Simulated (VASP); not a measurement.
VASP 6.6.1 run: BeS

INCAR

```
ISMEAR = -1
NSW = 0
LREAL = .FALSE.
ALGO = Conjugate
SIGMA = 0.02
ISIF = 2
LASPH = .TRUE.
PREC = Accurate
LWAVE = .FALSE.
NBANDS = 11
NELM = 55
ENCUT = 520
IBRION = -1
LCHARG = .FALSE.
EDIFF = 1E-7
GGA = PE
```

KPOINTS

```
KPOINTS created by Atomic Simulation Environment
0
Gamma
8 8 8
0 0 0
```

POSCAR

```
Be S
 1.0000000000000000
     0.0824000000000000    2.4256000000000002    2.3858000000000001
     2.5497000000000001    0.0215000000000000    2.4466999999999999
     2.5251000000000001    2.4619000000000000    0.0460000000000000
 Be  S
   1   1
Cartesian
  4.9317596100000003  2.4974359699999997  2.5254662600000000
  1.2409270500000000  1.3596297700000000  1.1834631400000000
```

The recommended PBE PAW datasets give the neutral cell 8 valence electrons.

Command

```
mpirun -np 1 vasp_std
```

Predict the outcome of this run.

It converged. Results: gap between bands v and c on the k mesh 2.56 eV; least direct gap on the k mesh 4.73 eV; pressure 2.1 GPa; largest force 1.82 eV/Å. Band v is the last that the valence electrons fill when counted band by band, and c is the next.

OSZICAR

```
N       E                     dE             d eps       ncg     rms           ort
DAV:   1     0.204473872742E+02    0.20447E+02   -0.43638E+03  2860   0.696E+02
DAV:   2    -0.878567947309E+01   -0.29233E+02   -0.27951E+02  2860   0.114E+02
DAV:   3    -0.100298738584E+02   -0.12442E+01   -0.12418E+01  2860   0.239E+01
DAV:   4    -0.100374874208E+02   -0.76136E-02   -0.76120E-02  2860   0.215E+00
DAV:   5    -0.100375534073E+02   -0.65986E-04   -0.65986E-04  2860   0.199E-01
SDA:   6    -0.974779700934E+01    0.28976E+00   -0.65986E-04  2860   0.255E+00   0.000E+00
CGA:   7    -0.983341066709E+01   -0.85614E-01   -0.85471E-01  2860   0.156E-01   0.104E-02
CGA:   8    -0.984171340491E+01   -0.83027E-02   -0.83136E-02  2860   0.254E-02  -0.387E-04
CGA:   9    -0.984294926580E+01   -0.12359E-02   -0.12363E-02  2860   0.294E-03  -0.223E-05
CGA:  10    -0.984308007739E+01   -0.13081E-03   -0.13076E-03  2860   0.186E-04   0.307E-06
CGA:  11    -0.984308839242E+01   -0.83150E-05   -0.82851E-05  2860   0.144E-05   0.189E-06
CGA:  12    -0.984308903426E+01   -0.64184E-06   -0.62080E-06  2860   0.130E-06   0.171E-06
CGA:  13    -0.984308910096E+01   -0.66699E-07   -0.64835E-07  2860   0.153E-07   0.143E-07
   1 F= -.98430891E+01 E0= -.98430891E+01  d E =-.115659E-10
```

On sound settings PBE gives a gap of 2.56 eV on its mesh and a pressure of 2.1 GPa for the intended cell.

Run time: the VASP run behind this (2 atoms in its input) took 28 s on one MPI rank of Intel Xeon 6975P-C. The host was shared, so the time is rough.
